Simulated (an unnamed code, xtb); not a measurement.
**Ligand exchange: SnH3Br + CHF3 → SnH3F + CHBrF2**

Species: SnH3Br `[Br][SnH3]`, singlet; CHF3 `FC(F)F`, singlet; SnH3F `[F][SnH3]`, singlet; CHBrF2 (bromodifluoromethane) `FC(F)Br`, singlet. The partners trade Br for F: Sn–Br and C–F bonds give way to Sn–F and C–Br.

Shapes, held fixed at every level: PBE0-D4/def2-TZVP. Programs: unnamed code, xtb 6.7.1. The zero-point and thermal change to 298 K, harmonic and unscaled (PBE0-D4/def2-TZVP), is -3.7 kJ/mol.

Q: Estimate ΔH(298 K) of this reaction.

A: The highest level, CCSD(T)/def2-TZVPP, gives ΔH(298 K) = +86.4 kJ/mol; the levels span +81.5 to +111.2. The column of differences is taken from that level and isn't an error. No measured value is set beside it here. For atoms past krypton def2 sets carry core potentials with scalar relativity. Relativity is left out for Br. Outer-core shells of Br, Sn are correlated in most correlated rows, in sets that cover them unevenly. Core time is wall time times threads, on shared x86 and Arm servers, and rough.

```
               level                    kind  ΔH(298 K) (kJ/mol)  less CCSD(T)/def2-TZVPP core time (sum over the molecules)
            GFN2-xTB          semi-empirical              +101.4                    +15.0                                  –
    SPW92/def2-TZVPP                     LDA               +85.4                     -1.0                              7.4 s
r2SCAN-D4/def2-TZVPP                meta-GGA               +81.5                     -4.9                               29 s
 BHLYP-D4/def2-TZVPP           global hybrid               +95.6                     +9.2                               16 s
  PBE0-D4/def2-TZVPP           global hybrid               +89.0                     +2.6                               15 s
  wB97X-V/def2-TZVPP  range-separated hybrid               +83.6                     -2.8                               46 s
        MP2/def2-SVP     perturbation theory              +111.2                    +24.8                                  –
      MP2/def2-TZVPP     perturbation theory               +85.1                     -1.3                                  –
  CCSD(T)/def2-TZVPP   coupled cluster or CI               +86.4                      0.0                              2 min
```

Every level makes the exchange strongly endothermic, so fluorine stays on carbon and bromine on tin. Bond polarity alone would suggest the opposite, since tin is the more electropositive centre and gains more ionic character from fluoride. What outweighs this is probably the strength of the C–F bond in CHF3: carbon's compact valence orbitals overlap well with fluorine 2p, and geminal fluorines reinforce one another through lone-pair donation into neighbouring C–F σ* orbitals. Replacing one of them with bromine gives up part of that stabilisation and leaves a much weaker C–Br bond, which the gain from Sn–Br to Sn–F doesn't repay.

The basis set matters more here than the step from MP2 to CCSD(T). MP2 falls from +111.2 to +85.1 kJ/mol on going from def2-SVP to def2-TZVPP, possibly because the small set underdescribes the more anionic fluorine on tin. With two molecules on each side, entropy is unlikely to overturn the preference for reactants. The energies don't give the height of the barrier to exchange, though the forward barrier must be at least about as large as the endothermicity.

Time and hardware: 45 timed runs behind this, on 1 to 4 threads of various AMD EPYC, Arm Neoverse and Intel Xeon processors (where recorded). For example: PBE0-D4/def2-TZVPP single point in the unnamed code (4 runs, 5 atoms), 0.65 to 2 s each on 2 to 4 threads; BHLYP-D4/def2-TZVPP single point in the unnamed code (4 runs, 5 atoms), 0.65 to 2.2 s each on 2 to 4 threads; r2SCAN-D4/def2-TZVPP single point in the unnamed code (4 runs, 5 atoms), 1.4 to 3.9 s each on 2 to 4 threads; CCSD(T)/def2-TZVPP single point in the unnamed code (4 runs, 5 atoms), 4.3 to 13 s each on 2 to 4 threads; PBE0-D4/def2-TZVP vibrational analysis in the unnamed code (4 runs, 5 atoms), 11 to 31 s each on 2 to 4 threads. Each time covers all that its run computed. Some hosts were shared, so the times are rough. The unnamed code was a development build.
